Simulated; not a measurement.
These are results of DFT PBE, scalar-relativistic, plane waves, PAW, not measurements. Settings: cutoff 420 eV, Γ-centred meshes spaced at most about 0.3 Å⁻¹, and about 0.25 Å⁻¹ or finer for metals (2π included), Gaussian smearing. Spin is collinear in cells that carry moments; the others ran without spin or lost their moments.

Each guess is relaxed in cell and atoms at zero pressure, on a coarse mesh first where it starts far from rest and then on a converged one. The steps can't lower the symmetry of the start, but it can rise. Energies are static (0 K, no zero-point motion).

Two unrelaxed guesses for ZrWS₃:

A.

Space group Pm-3m (No. 221). a = 4.587 Å, b = 4.587 Å, c = 4.587 Å, α = 90.00°, β = 90.00°, γ = 90.00°
```csv
atom,site,symmetry,x,y,z
Zr,1a,m-3m,0.0000,0.0000,0.0000
W,1b,m-3m,0.5000,0.5000,0.5000
S,3c,4/mm.m,0.0000,0.5000,0.5000
```

B.

Space group Cmmm (No. 65). a = 6.786 Å, b = 7.561 Å, c = 4.266 Å, α = 90.00°, β = 90.00°, γ = 90.00°
| atom | site | symmetry | x | y | z |
| --- | --- | --- | --- | --- | --- |
| Zr | 2d | mmm | 0.0000 | 0.0000 | 0.5000 |
| W | 2b | mmm | 0.5000 | 0.0000 | 0.0000 |
| S | 4i | m2m | 0.5000 | 0.2339 | 0.0000 |
| S | 2a | mmm | 0.0000 | 0.0000 | 0.0000 |

Problem. Where do they end, and which end is lower?

Solution. A ends lower, by 249 meV/atom. A: Pm-3m at 19.3 Å³/atom → Pm-3m (cubic perovskite type) at 20.1 Å³/atom; B: Cmmm at 21.9 Å³/atom → Cmmm at 24.4 Å³/atom. Counting S atoms around W and Zr (those within 1.25 times the shortest such distance or 1.15 times the sum of covalent radii), the end of A has Zr 12, W 6 and the end of B has Zr 2, W 4. End of A. Conventional cell: a = 4.652 Å. Zr is surrounded by 12 S at 3.29 Å; around W lie 6 S at 2.33 Å; S has 2 W at 2.33 Å, 4 Zr at 3.29 Å and 8 S at 3.29 Å. End of B. Conventional cell: a = 4.703 Å, b = 10.920 Å, c = 4.753 Å. Around Zr lie 2 S at 2.38 Å and 4 W at 3.34 Å; W has 4 S at 2.32–2.35 Å and 4 Zr at 3.34 Å; around S on a site of symmetry m2m lie 1 W at 2.32 Å and 2 S at 2.49 Å; 1 more site not described.

Ends held by symmetry can be saddle points. Neither end is the lowest form computed: that has space group P-6m2 (No. 187) and lies 0.79 eV/atom below the better end. Even the lowest of the cells shown lies +0.03 eV/atom against the elements. These runs have no spin–orbit coupling, which can matter for W. The magnetic state reached may not be the lowest. Some types were kept out of the candidates beforehand, so the set may lack a known form.
